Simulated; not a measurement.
## AgAu under changes of volume

One of the cells (17.836 Å³/atom); the others are scaled copies at fixed shape and fractional positions:

```
Ag Au
1.0
     2.91800    0.00000    0.00000
     0.00000    2.91800    0.00000
     0.00000    0.00000    4.18952
Ag Au
1 1
Direct
  0.00000 0.00000 0.00000
  0.50000 0.50000 0.50000
```

The cell was built by a generator and needn't be a form met in nature.

| Item | Value |
| --- | --- |
| Program | unnamed code |
| Functional | PBE |
| Potentials or basis | all-electron LAPW, scalar-relativistic |
| Cutoff | 259 eV (chosen from the basis error) |
| Basis error allowed | 0.0005 eV/atom |
| k mesh | 9 × 9 × 6 |
| Occupations | fermi-dirac, width 0.05 eV |
| Spin | no spin polarisation |

```tsv
volume (Å³/atom)	energy over the lowest point (meV/atom)	pressure (GPa)
16.766	26.90	8.6
17.123	11.45	5.3
17.480	2.77	2.5
17.836	0.00	0.0
18.193	2.39	-2.1
18.550	9.27	-4.0
18.906	?	?
```

Question: What does the run at 18.906 Å³/atom give?

Answer: Energy over the lowest point 20.06 meV/atom; pressure -5.6 GPa.

Worked out: A Birch-Murnaghan fit of order 3 (a polynomial in V^(-2/3)) to the other rows has its minimum at 17.84 Å³/atom with B0 = V·E''(V) = 115 GPa and B' = 5.8 at fixed shape and positions, which overstates the stiffness. It gives 20.04 meV/atom at 18.906 Å³/atom, against the run's 20.06, and -dE/dV = -5.6 GPa, against -5.6.

Energies are extrapolated to zero smearing.

Cost: 7 timed runs behind this (PBE single point; inputs of 2 atoms) took 42 to 51 s of wall time each (median 49 s), on one thread of Intel Xeon at 2.5 GHz (Skylake/Cascade Lake). Launch command: `dft run input.yaml --threads 1 --pin off --max-ram 3072MiB --backend cpu --events-out ev --progress --plain --runs-dir out`. The hosts were shared, so the times are rough. The program was a development build.
